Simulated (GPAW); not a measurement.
Write an ASE script for GPAW 26.7.0 that does the following.

```
Task                : relaxation of cell and atoms
Functional          : PBEsol
Potentials or basis : PAW data sets generated in the run's folder for this functional
Cutoff              : 800 eV
Basis               : pw
k mesh              : 9 × 9 × 9
Occupations         : fermi-dirac, width 0.05 eV
Spin                : no spin polarisation
Maxiter             : 150
Optimizer           : FIRE
Fmax                : 0.01 eV/Å
Max steps           : 100
Convergence         : density=1e-05 forces=0.0001
```

The structure of GaF lies in POSCAR:

```
GaF
1.0
    0.0000000000      2.5769602800      2.5769602800
    2.5769602800      0.0000000000      2.5769602800
    2.5769602800      2.5769602800      0.0000000000
Ga F
1 1
Direct
    0.2500000000      0.2500000000      0.2500000000
    0.0000000000      0.0000000000      0.0000000000
```

The cell was built by a generator and needn't be a form met in nature.

The input as run:

run.py

```python
from ase.filters import FrechetCellFilter
from ase.io import read, write
from ase.optimize import FIRE
from gpaw import GPAW, PW, setup_paths

setup_paths.insert(0, '.')

atoms = read('POSCAR')

calc = GPAW(mode=PW(800),
            xc='PBEsol',
            kpts={'size': (9, 9, 9), 'gamma': True},
            occupations={'name': 'fermi-dirac', 'width': 0.05},
            nbands=13,
            convergence={'density': 1e-05, 'forces': 0.0001},
            maxiter=150,
            txt='gpaw.txt')
atoms.calc = calc
opt = FIRE(FrechetCellFilter(atoms), trajectory='relax.traj', logfile='-')
done = opt.run(fmax=0.01, steps=100)
calc.write('gs.gpw')
write('result.traj', atoms)
print('Converged:', done)
print('Cell:', atoms.cell.cellpar().round(4))
print('Volume:', round(atoms.get_volume(), 4))
print(atoms.get_scaled_positions().round(5))
```

Potentials or basis: PAW data sets generated in the run's folder for this functional, pw.

Launch:

```bash
$ gpaw-setup -f PBEsol F Ga
$ OMP_NUM_THREADS=1 python run.py
```

Results of the run:

```
Relaxed volume                         : 20.50 Å³/atom
Relaxed cell                           : a = 3.870 Å, b = 3.870 Å, c = 3.870 Å, α = 60.00°, β = 60.00°, γ = 60.00°
Space group after relaxing (to 0.05 Å) : F-43m (No. 216)
Energy gained by relaxing              : 102.3 meV/atom
Ionic steps                            : 18
Pressure after relaxing                : 0.0 GPa
Band gap on the k mesh                 : 1.83 eV, direct
```

Caveat: the data sets keep Ga 3d, Li 1s and Be 1s frozen, and some such compounds lay over 1.5 % in volume off other programs; the real-space grid changes only in steps as the cell moves; the volume moved by over 15 % at a fixed basis, so the end points are rough; an odd mesh through Γ misses points on the zone boundary, where band edges often lie.

Run time: 4.1 min on 1 thread of Arm Neoverse V2 (shared host), peak memory 0.26 GiB.
